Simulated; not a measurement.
# Structure optimisation: palladium, simple cubic

Level of theory: DFT, RPBE, plane waves (420 eV) with PAW, scalar-relativistic. (PAW data from PBE, frozen cores regenerated.)

k-point mesh 11×11×11, Fermi-Dirac smearing 0.05 eV, starting moments 0.50, -0.50 μB. Cell and atoms relax.

Starting structure:

```yaml
crystal:
  lattice:
    - [0.0, 2.5140960172, 2.5140960172]
    - [2.5140960172, 0.0, 2.5140960172]
    - [2.5140960172, 2.5140960172, 0.0]
  atoms:
    - { symbol: Pd, position: [0.0, 0.0, 0.0], spin: 0.5 }
    - { symbol: Pd, position: [0.5, 0.5, 0.5], spin: -0.5 }
hamiltonian:
  xc: rpbe
  pseudopotentials:
    kind: paw
    paw:
      Pd: "pseudopotentials/Pd.paw"
basis:
  ecutwfc: 420
  fft_grid_basis: typed
kpoints:
  mp_grid: { grid: [11, 11, 11], shift: [0, 0, 0] }
magnetization:
  spin_polarized: true
scf:
  occupations: { method: fermi_dirac, width: 0.05 }
relax:
  max_steps: 60
  f_tol: 0.01
  cell: {}
```

**Question.** The pressure at the start is 23.5 GPa. By how much does the volume change?

**Answer.** From 15.89 to 18.45 Å³ per atom, 16.1 %. The final cell has a = 2.642 Å.

**Question.** How much energy does the relaxation gain?

**Answer.** 159.6 meV per atom.

Path of the relaxation (the plane waves are chosen anew near the end, which can shift the energy a little):

```
step  E − E(final) (meV/atom)  V (Å³/atom)  P (GPa)  max force (eV/Å)
   0                   159.56       15.891    23.48             0.000
   1                     1.21       18.330     0.70             0.000
   2                     1.02       18.416     0.19             0.000
   3                     1.01       18.449     0.00             0.000
   4                     0.00       18.449     0.03             0.000
```

**Question.** Which magnetic state does it end in?

**Answer.** non-magnetic.

The RPBE relaxation behind this (2 atoms in its input) needed 8 s on 2 threads (processor not recorded). The program was a development build.
